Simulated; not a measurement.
## Equation of state of mercury, omega (AlB2-type)

Method: DFT, LDA (PW92), plane waves (420 eV) with PAW, scalar-relativistic. The PAW files were generated under PBE, with cores re-solved for the functional.

The cell is scaled uniformly from the relaxed one, with fractional coordinates and shape fixed. Energies are extrapolated to zero smearing, pressures are those at the given smearing. Magnetic state: spin not included.

| V (Å³/atom) | E − E₀ (meV/atom) | P (GPa) |
| --- | --- | --- |
| 19.974 | 70.5 | 9.73 |
| 20.881 | 28.1 | 5.43 |
| 21.789 | 6.5 | 2.29 |
| 22.697 | 0.0 | 0.01 |
| 23.605 | 4.5 | -1.62 |
| 24.513 | 16.8 | -2.77 |
| 25.421 | 34.6 | -3.59 |

Problem. Fit a third-order Birch-Murnaghan equation.

Solution. V₀ = 22.73 Å³/atom, B₀ = 47 GPa, B₀′ = 7.3.

Time and hardware: 7 timed runs behind this (inputs of 3 atoms) took 4.5 to 7.6 s of wall time each (median 5.6 s), on 2 threads (processor not recorded). The program was a development build.
